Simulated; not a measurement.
All numbers below come from DFT PBE, scalar-relativistic, plane waves, PAW. All cells share a 420 eV cutoff and Γ-centred k meshes spaced about 0.3 Å⁻¹ or finer (0.25 for metals, 2π included). No spin polarisation.

These relaxed cells of MgZn3Se3S both derive from the wurtzite structure, more or less distorted, and differ in how Mg and Zn are arranged and how Se and S are arranged on its sites.

Cell 1.

```xyz
16
Lattice="8.0810 0.0000 0.0000 0.0000 7.0265 0.0000 0.0000 0.0000 6.6174" Properties=species:S:1:pos:R:3 pbc="T T T"
Mg    4.0405    1.0548    3.2716
Mg    0.0000    5.9716    6.5803
Zn    6.0073    4.7012    3.2802
Zn    2.0737    4.7012    3.2802
Zn    0.0000    1.2294    3.3974
Zn    1.9668    2.3253    6.5889
Zn    6.1142    2.3253    6.5889
Zn    4.0405    5.7971    0.0887
Se    0.0000    5.9095    2.5620
Se    6.1042    2.3672    2.4556
Se    1.9768    2.3672    2.4556
Se    4.0405    1.1170    5.8707
Se    6.0173    4.6593    5.7643
Se    2.0637    4.6593    5.7643
S     4.0405    5.7543    2.4584
S     0.0000    1.2722    5.7671
```

Cell 2.

```xyz
8
Lattice="4.0492 0.0000 0.0000 -2.0246 3.5067 0.0000 0.0000 0.0000 13.2359" Properties=species:S:1:pos:R:3 pbc="T T T"
Mg    0.0000    0.0000    3.1835
Zn    0.0000    0.0000    9.9587
Zn    2.0246    1.1689    0.0566
Zn    2.0246    1.1689    6.6405
Se    2.0246    1.1689    9.1304
Se    0.0000    0.0000   12.4508
Se    0.0000    0.0000    5.7971
S     2.0246    1.1689    2.4172
```

**Question.** Which ordering is lower in energy, and by how much?

**Answer.** Cell 2 (P3m1) is lower; cell 1 (Pmn2_1) lies 17 meV/atom higher. Cell 2, 23.5 Å³/atom, gap 1.50 eV on its mesh: around Mg lie 3 S at 2.46 Å and 1 Se at 2.61 Å; around Zn on its first site lie 4 Se at 2.48–2.49 Å; Se on its first site is surrounded by 4 Zn at 2.48–2.49 Å; around S lie 1 Zn at 2.36 Å and 3 Mg at 2.46 Å; 4 more sites not described. Cell 1, 23.5 Å³/atom, gap 1.68 eV on its mesh: around Mg lie 1 S at 2.47 Å and 3 Se at 2.58–2.60 Å; Zn on a site of symmetry 1 has 1 S at 2.38 Å and 3 Se at 2.48–2.51 Å; Se on a site of symmetry m has 3 Zn at 2.49–2.51 Å and 1 Mg at 2.60 Å; S is surrounded by 3 Zn at 2.37–2.38 Å and 1 Mg at 2.47 Å; 2 more sites not described.

Kohn–Sham gaps at this level usually fall short of measured ones. With atoms moved at random, cell 1 and cell 2 came back. Other orderings may lie lower.

Wall time of the runs, where recorded: PBE cell relaxation (2 runs, 8 to 16 atoms), 2.6 to 9.7 min each on one thread; PBE phonon run, 35 min on 3 threads. They ran on Intel Xeon at 2.7 GHz. Launch command of the longest: `dft run input.yaml --threads 3 --pin off --max-ram 7680MiB --backend cpu --events-out ev --progress --plain --runs-dir out`. The times give a sense of scale, and aren't a controlled comparison. The hosts were shared, so the times are rough. The program was a development build.
